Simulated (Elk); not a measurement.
## Band table of a virtual crystal with nuclear charges 11.18

```
cell (Å)
  0.0000 2.4747 2.4747
  2.4747 0.0000 2.4747
  2.4747 2.4747 0.0000
atom  nuclear charge  fractional position
  1  11.18  0.0000 0.0000 0.0000
```

The cell is a prototype at a set volume, not relaxed; it needn't be the stable phase.

Level of theory: DFT with PBE, scalar-relativistic, in Elk 11.2.3 (with local patches); a Γ-centred 13×13×13 k mesh, Fermi–Dirac smearing of 0.082 eV, R·Kmax = 7.5, lmax = 8, sphere radii Z=11.18 2.60 bohr, no spin polarisation. all-electron APW+lo with Dirac cores.

This run: fcc structure.

Fractional nuclear charges stand for the mean of neighbouring elements (virtual-crystal approximation).

Elk's basis wasn't converged run by run.

Path points, in fractions of the reciprocal vectors: Γ (0.000, 0.000, 0.000), X (0.500, 0.000, 0.500), U (0.625, 0.250, 0.625), K (0.375, 0.375, 0.750), L (0.500, 0.500, 0.500), W (0.500, 0.250, 0.750). The distance column jumps between branches of the path. Levels in eV from the Fermi level; bands 5 to 8, counted from the lowest band of the run. The gap is zero.

```
# k(1/Å) point b5 b6 b7 b8
0.000 Γ -4.12 12.04 12.04 12.04
0.181 - -3.99 10.99 11.34 11.34
0.363 - -3.61 9.67 10.29 10.29
0.544 - -2.97 8.56 9.37 9.37
0.725 - -2.10 7.65 7.70 8.66
0.907 - -0.99 5.59 7.08 8.14
1.088 - 0.33 3.68 6.70 7.84
1.269 X 1.58 2.24 6.58 7.73
1.419 - 1.65 2.31 5.66 7.80
1.569 - 1.88 2.49 4.28 8.01
1.718 U 2.26 2.30 3.46 8.36
2.496 K 2.26 2.30 3.46 8.36
2.664 - 1.04 2.87 3.90 8.93
2.832 - -0.27 3.67 4.74 9.68
3.001 - -1.41 4.67 5.81 10.60
3.169 - -2.37 5.88 7.06 11.71
3.337 - -3.13 7.29 8.45 12.95
3.506 - -3.68 8.89 9.93 12.47
3.674 - -4.01 10.66 11.32 12.15
3.842 Γ -4.12 12.04 12.04 12.04
4.025 - -3.99 10.29 11.82 11.82
4.209 - -3.60 8.01 11.45 11.45
4.392 - -2.95 5.84 11.16 11.16
4.575 - -2.05 3.85 11.00 11.00
4.758 - -0.93 2.07 10.97 10.97
4.942 L 0.20 0.73 10.98 10.98
5.091 - 0.27 0.81 9.69 10.38
5.241 - 0.50 1.06 8.05 9.13
5.390 - 0.89 1.47 6.55 7.79
5.540 - 1.43 2.01 5.20 6.55
5.690 - 2.13 2.61 4.02 5.53
5.839 W 2.94 2.94 3.06 5.05
5.998 - 2.34 2.87 3.71 5.40
6.157 - 1.92 2.56 4.64 6.21
6.315 - 1.66 2.32 5.72 7.16
6.474 X 1.58 2.24 6.58 7.73
```

The Elk run behind this took 7.3 s of wall time on one thread of AMD EPYC 7R43 (Zen 3). Launch command: `OMP_NUM_THREADS=1 elk`. The host was shared with other jobs.
